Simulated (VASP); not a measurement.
Runs of VASP 6.6.1 on SrTe. All rows change the cell; the cell of one of them follows. It takes space group R-3m (No. 166, trigonal). The conventional cell has a = 4.742 Å, b = 4.742 Å, c = 11.995 Å, α = 90.00°, β = 90.00°, γ = 120.00°. Sr (site symmetry -3m) is surrounded by 6 Te at 3.39 Å. Around Te (site symmetry -3m) lie 6 Sr at 3.39 Å. The cell was built by a generator and needn't be a form met in nature.

```csv
level,cell,k mesh,smearing,exchange at q = 0,grid for exact exchange (PRECFOCK),screening parameter,gap on the mesh (eV),pressure (GPa)
r2SCAN,shear_111 strain +3.3%,6 × 6 × 6,gaussian 0.01 eV,-,-,-,(a),-1.0
PBE,shear_111 strain +3.3%,6 × 6 × 6,fermi-dirac 0.02 eV,-,-,-,(b),-0.7
HSE06,epitaxial_xy strain +2.7%,4 × 4 × 4,gaussian 0.01 eV,truncated,Normal,0.2079 1/A,2.59,-1.4
HSE06,hydrostatic strain -3.1%,4 × 4 × 4,gaussian 0.01 eV,truncated,Normal,0.2079 1/A,2.22,(c)
```

Alike in all rows: task single point; potentials or basis VASP PAW PBE potentials, release 64 (Sr_sv, Te); no spin polarisation; cutoff (eV) 520.

Problem. Estimate the missing entries.

Solution. (a) 2.16; (b) 1.77; (c) 3.8.

Caveats: spin-orbit coupling is left out, which moves the levels of the heavy elements; the PAW data sets were made with another functional, which shifts forces and pressure a little (some runs).

A k mesh can miss the band edges, and the runs leave out spin-orbit coupling on Sr, Te.

Wall time of the runs with 2 atoms in the input: PBE single point, 41 s; r2SCAN single point, 2.5 min; HSE06 single point (2 runs), 12 to 20 min each. They ran on one MPI rank of AMD EPYC 7R13 (Zen 3). Launch command: `mpirun -np 1 vasp_std > vasp.out`. Each time covers all that its run computed. The hosts were shared with other jobs, which can slow a run.
